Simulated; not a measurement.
Level of theory: DFT PBE, scalar-relativistic, plane waves, PAW. All cells share a 420 eV cutoff and Γ-centred k meshes spaced about 0.3 Å⁻¹ or finer (0.25 for metals, 2π included). No spin polarisation.

A search over trial structures of Zr7Ge gave this relaxed cell.

```xyz
8
Lattice="3.5900 0.0000 0.0000 0.0000 3.5900 0.0000 0.0000 0.0000 13.5732" Properties=species:S:1:pos:R:3 pbc="T T T"
Zr    1.7950    1.7950   12.1503
Zr    1.7950    1.7950    1.4229
Zr    0.0000    0.0000   10.3512
Zr    0.0000    0.0000    3.2220
Zr    1.7950    1.7950    5.0492
Zr    1.7950    1.7950    8.5240
Zr    0.0000    0.0000    6.7866
Ge    0.0000    0.0000    0.0000
```

Wave vectors count in units of this cell's reciprocal vectors.

Task: Is it a true minimum?

Result: No. The phonons on a 2×2×1 q mesh of the computed 8-atom cell go imaginary, to 82i cm⁻¹ at q = (0.00, -0.50, 0.00). (Phonon run: 10×10×4 k mesh, Gaussian smearing of 0.10 eV.) With atoms moved at random and symmetry off, it falls by 20 meV/atom into P2/m (No. 10). Conventional cell: a = 7.183 Å, b = 3.634 Å, c = 13.508 Å, β = 92.0°. Zr on its first site has 1 Zr at 2.71 Å, 4 Ge at 2.91 Å, 4 Zr at 3.03–3.09 Å, 4 Zr at 3.56–3.63 Å and 1 Zr at 3.83 Å; Zr on its second site has 4 Ge at 2.92–2.93 Å, 1 Zr at 2.94 Å, 5 Zr at 3.16–3.32 Å and 4 Zr at 3.56–3.63 Å; Zr on its third site has 9 Zr at 3.03–3.26 Å, 1 Ge at 3.13 Å, 2 Zr at 3.63 Å and 2 Zr at 3.88–3.93 Å; Ge is surrounded by 8 Zr at 2.91–2.93 Å, 2 Zr at 3.13–3.29 Å and 4 Ge at 3.52–3.66 Å; 4 more sites not described.

```
Zr Ge
1.0
     7.18314    0.00000    0.00000
     0.00000    3.63359    0.00000
    -0.47395    0.00000   13.50012
Zr Ge
14 2
Cartesian
  6.9291 1.8168 5.3947
  3.3670 1.8168 5.2793
  -0.2199 1.8168 8.1054
  3.3421 1.8168 8.2208
  1.3917 0.0000 3.6076
  5.3182 0.0000 3.4888
  1.3910 0.0000 10.0113
  5.3174 0.0000 9.8926
  6.6471 1.8168 11.9211
  3.4253 1.8168 11.5421
  0.0621 1.8168 1.5790
  3.2839 1.8168 1.9580
  5.1954 0.0000 0.2258
  1.5138 0.0000 13.2743
  1.5922 0.0000 6.7290
  5.1170 0.0000 6.7711
``` The phonon run warned that its eigensolver hadn't fully converged.

The cell is a metal run without spin; a magnetic state may lie lower. Phonons of metals hang on the k mesh and the smearing.

Wall times, where recorded: PBE cell relaxation (2 runs, 8 to 16 atoms), 3.5 to 5.6 min each on 1 to 4 threads; PBE phonon run, 27 min on 3 threads. They ran on Arm Neoverse V1. Launch command of the longest: `dft run input.yaml --threads 3 --pin off --max-ram 7680MiB --backend cpu --events-out ev --progress --plain --runs-dir out`. Each time covers all that its run computed. The hosts were shared, so the times are rough. The program was a development build.
